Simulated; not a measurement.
**Two runs on TiSb**

The cell was built from the zincblende type and relaxed in the same program, and has space group F-43m; it needn't be a known or the stable phase.

First run: DFT, PBE, all-electron LAPW, non-relativistic.

Command: `dft run input.yaml --threads 1 --pin off --max-ram 2048MiB --backend cpu --events-out ev --progress --plain --runs-dir out` The run took about 16 s on 1 thread of a shared machine.

```yaml
crystal:
  lattice:
    - [0.0, 3.1314964352, 3.1314964352]
    - [3.1314964352, 0.0, 3.1314964352]
    - [3.1314964352, 3.1314964352, 0.0]
  atoms:
    - { symbol: Ti, position: [0.0, 0.0, 0.0] }
    - { symbol: Sb, position: [0.25, 0.25, 0.25] }
kpoints:
  mp_grid: { grid: [9, 9, 9] }
  band_path:
    path:
      - [0.0, 0.0, 0.0]
      - [-0.5, -0.5, 0.0]
      - [-0.375, -0.375, 0.25]
      - [-0.375, 0.0, 0.375]
      - [0.0, 0.0, 0.0]
      - [0.0, 0.0, 0.5]
      - [-0.5, -0.25, 0.25]
      - [-0.5, -0.5, 0.0]
    npoints: 5
scf:
  occupations: { method: fermi_dirac, width: 0.05 }
hamiltonian:
  xc: pbe
  pseudopotentials:
    kind: all_electron
    lapw: { basis_error: 0.0005 }
    relativity: none
output:
  forces: true
  stress: true
  eigenvalues: true
```

Result: converged; pressure 1.27 GPa; 10 SCF iterations.

Spin polarisation is left out, and whether a magnetic state lies lower isn't shown here.

No spin–orbit coupling, which matters for the heavy atoms here.

The input is then changed:

```diff
@@ -5,6 +5,6 @@
     - [3.1314964352, 3.1314964352, 0.0]
   atoms:
-    - { symbol: Ti, position: [0.0, 0.0, 0.0] }
-    - { symbol: Sb, position: [0.25, 0.25, 0.25] }
+    - { symbol: Ti, position: [0.0, 0.0, 0.0], spin: 0.2 }
+    - { symbol: Sb, position: [0.25, 0.25, 0.25], spin: 0.2 }
 kpoints:
   mp_grid: { grid: [9, 9, 9] }
@@ -32,3 +32,5 @@
   stress: true
   eigenvalues: true
+magnetization:
+  spin_polarized: true
```

(1) Predict the outcome of the changed run.

Results:

(1) It converged; pressure 2.07 GPa; moment 0.81 μB; 20 SCF iterations.
